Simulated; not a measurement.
# AgBr: the cost of one run

Program: an electronic-structure code. Level of theory: DFT PBEsol, scalar-relativistic, plane waves, PAW. These are calculated values, not measurements.

## 1. The system as given

Symmetry: P2_1/m, No. 11, monoclinic system. Conventional cell: a = 4.112 Å, b = 4.155 Å, c = 5.846 Å, α = 90.00°, β = 91.15°, γ = 90.00°. Ag (site symmetry m) has 6 Br at 2.88 to 2.97 Å as nearest neighbours. Br (site symmetry m) is surrounded by 6 Ag at 2.88 to 2.97 Å.

As a file:

```cif
data_structure
_symmetry_space_group_name_H-M 'P 1'
_symmetry_Int_Tables_number 1
_cell_length_a 4.1122
_cell_length_b 4.1547
_cell_length_c 5.8458
_cell_angle_alpha 90.000
_cell_angle_beta 91.148
_cell_angle_gamma 90.000
_cell_volume 99.85
loop_
_atom_site_label
_atom_site_type_symbol
_atom_site_fract_x
_atom_site_fract_y
_atom_site_fract_z
_atom_site_occupancy
Ag1 Ag 0.79148 0.75000 0.76012 1
Ag2 Ag 0.20852 0.25000 0.23988 1
Br1 Br 0.27687 0.25000 0.74459 1
Br2 Br 0.72313 0.75000 0.25541 1
```

The structure comes from the Materials Project (structure only).

## 2. A distortion that keeps the symmetry

Against the listed cell: strain xx, yy, zz, yz, xz, xy = +8.0, +1.8, +2.1, +0.0, +1.0, +0.0 %; atoms moved by 0.06 Å root mean square, at most 0.08 Å.

Input file input.yaml:

```yaml
crystal:
  lattice:
    - [4.4396102212, 0.0, 0.0402991582]
    - [0.0, 4.2302416096, 0.0]
    - [-0.0692154431, 0.0, 5.9667317751]
  atoms:
    - { symbol: Ag, position: [0.7812886623, 0.75, 0.7476682315] }
    - { symbol: Ag, position: [0.2187113377, 0.25, 0.2523317685] }
    - { symbol: Br, position: [0.2770566636, 0.25, 0.7474142448] }
    - { symbol: Br, position: [0.7229433364, 0.75, 0.2525857552] }
basis:
  ecutwfc: 420
kpoints:
  mp_grid: { grid: [10, 10, 6] }
hamiltonian:
  xc: pbesol
scf:
  occupations: { method: gaussian, width: 0.05 }
output:
  forces: true
  stress: true
  eigenvalues: true
```

Run with:

```bash
> dft run input.yaml --threads 1 --pin off --max-ram 1331MiB --backend cpu --events-out ev --progress --plain --runs-dir out
```

Q: Estimate wall time and peak memory on 1 thread of an Arm CPU, shared host.

About 29 s, with a peak of 0.74 GiB.
